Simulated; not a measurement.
Theory: DFT PBE, scalar-relativistic, plane waves, PAW. Settings: cutoff 420 eV, Γ-centred meshes spaced at most about 0.3 Å⁻¹, and about 0.25 Å⁻¹ or finer for metals (2π included), Gaussian smearing. No spin polarisation.

Each guess is relaxed in cell and atoms at zero pressure, on a coarse mesh first where it starts far from rest and then on a converged one. The steps can't lower the symmetry of the start, but it can rise. Energies are static (0 K, no zero-point motion).

Two unrelaxed guesses for Sn2GeO3:

A.

```yaml
crystal:
  lattice:
    - [2.43248, -5.14634, 0.00000]
    - [2.43248, 5.14634, 0.00000]
    - [0.00000, 0.00000, 3.83072]
  atoms:
    - { symbol: Sn, position: [0.65497, 0.34503, 0.50000] }
    - { symbol: Sn, position: [0.34503, 0.65497, 0.50000] }
    - { symbol: Ge, position: [0.00000, 0.00000, 0.00000] }
    - { symbol: O, position: [0.14539, 0.85461, 0.50000] }
    - { symbol: O, position: [0.85461, 0.14539, 0.50000] }
    - { symbol: O, position: [0.50000, 0.50000, 0.00000] }
```

B.

```yaml
crystal:
  lattice:
    - [3.77471, 0.00000, 0.00000]
    - [0.00000, 3.77471, 0.00000]
    - [0.00000, 0.00000, 14.40387]
  atoms:
    - { symbol: Sn, position: [0.00000, 0.00000, 0.07950] }
    - { symbol: Sn, position: [0.00000, 0.00000, 0.41283] }
    - { symbol: Sn, position: [0.00000, 0.00000, 0.74617] }
    - { symbol: Sn, position: [0.50000, 0.50000, 0.58717] }
    - { symbol: Ge, position: [0.50000, 0.50000, 0.25383] }
    - { symbol: Ge, position: [0.50000, 0.50000, 0.92050] }
    - { symbol: O, position: [0.00000, 0.50000, 0.00000] }
    - { symbol: O, position: [0.00000, 0.50000, 0.33333] }
    - { symbol: O, position: [0.00000, 0.50000, 0.66667] }
    - { symbol: O, position: [0.50000, 0.00000, 0.00000] }
    - { symbol: O, position: [0.50000, 0.00000, 0.33333] }
    - { symbol: O, position: [0.50000, 0.00000, 0.66667] }
```

**Question.** Which guess leads to the lower structure, and by how much?

**Answer.** B ends lower, by 191 meV/atom. A: Cmmm at 16.0 Å³/atom → Cmmm at 15.7 Å³/atom; B: P4mm at 17.1 Å³/atom → P4mm at 17.6 Å³/atom. Counting O atoms around Ge and Sn (those within 1.25 times the shortest such distance or 1.15 times the sum of covalent radii; a plus sign parts nearer from farther groups), the end of A has Sn 2, Ge 2+4 and the end of B has Sn 4, Ge 4. End of A. Conventional cell: a = 3.638 Å, b = 16.983 Å, c = 3.047 Å. Sn is surrounded by 2 O at 2.32 Å; Ge is surrounded by 2 O at 1.82 Å and 4 O at 2.01 Å; around O on a site of symmetry m2m lie 2 Ge at 2.01 Å and 2 Sn at 2.32 Å; 1 more site not described. End of B. Conventional cell: a = 3.790 Å, c = 14.732 Å. Sn on its first site has 4 O at 2.24 Å; Ge on its first site has 4 O at 2.13 Å; O on its first site has 2 Ge at 2.13 Å, 2 Sn at 2.24 Å and 4 O at 2.68 Å; 6 more sites not described.

Ends held by symmetry can be saddle points. Neither end is the lowest form computed: that has space group Pmn2_1 (No. 31) and lies 12 meV/atom below the better end. No dispersion correction is applied, so the spacing and binding between layers, chains or molecules are poorly described (P4mm), and this can change margins and order among such cells. Some types were kept out of the candidates beforehand, so the set may lack a known form.
